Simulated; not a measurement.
**Energy, volume and coordination in ZnGa₂O₂**

All numbers below come from DFT PBE, scalar-relativistic, plane waves, PAW. All cells share a 420 eV cutoff and Γ-centred k meshes spaced at most about 0.3 Å⁻¹ (about 0.25 or finer for metals, 2π included). No spin polarisation.

These are static total energies at zero pressure. Rows are sorted by volume; energies count from the lowest form computed. Coordination counts O atoms around Ga and Zn (those within 1.25 times the shortest such distance or 1.15 times the sum of covalent radii; a plus sign parts nearer from farther groups; the shortest distance is added where it is long for a bond).

| row | form | source | atoms | coordination | V (Å³/atom) | gap on mesh (eV) | ΔE (meV/atom) |
| --- | --- | --- | --- | --- | --- | --- | --- |
| 1 | P4/mmm | invented | 5 | Zn 8 from 3.1 Å, Ga 4 | 13.1 | 0 | 256 |
| 2 | I4/mcm | invented | 10 | Zn 8 from 3.2 Å, Ga 3 | 17.1 | 0 | 0 |
| 3 | P6/mmm | invented | 5 | Zn 12 from 3.6 Å, Ga 2 | 18.3 | 0 | ? |
| 4 | P6/mmm | invented | 5 | Zn 2, Ga 6 from 2.8 Å | 19.8 | 0 | 216 |
| 5 | I4_1/amd | invented | 10 | Zn 4+2 from 2.9 Å, Ga 2 | 26.9 | 0.62 | 160 |

The cell of row 3:

```yaml
crystal:
  lattice:
    - [5.38937, 0.00000, 0.00000]
    - [-2.69468, 4.66733, 0.00000]
    - [0.00000, 0.00000, 3.62820]
  atoms:
    - { symbol: Zn, position: [0.00000, 0.00000, 0.00000] }
    - { symbol: Ga, position: [0.33333, 0.66667, 0.00000] }
    - { symbol: Ga, position: [0.66667, 0.33333, 0.00000] }
    - { symbol: O, position: [0.33333, 0.66667, 0.50000] }
    - { symbol: O, position: [0.66667, 0.33333, 0.50000] }
```

Q: How far above the lowest form does the open row lie?

A: 203 meV/atom, which puts it above row 5 and below row 4. Counting O atoms around Ga and Zn, row 3 has Zn 12 from 3.6 Å, Ga 2 and the lowest form (row 2) has Zn 8 from 3.2 Å, Ga 3.

An observed structure of this formula, if there is one, may be missing.

The k mesh leaves some 4 meV/atom of noise in the energy of each metallic cell. Weakly bound directions are ill-defined at this level, which has no dispersion term (I4/mcm, P6/mmm at 18.3 Å³/atom, P6/mmm at 19.8 Å³/atom), and this can change margins and order among such cells. Kohn–Sham gaps at this level usually fall short of measured ones. Cells relaxed within their symmetry can be saddle points. Some structure types and database cells were kept out of the candidates from the start, so a known form may be missing.
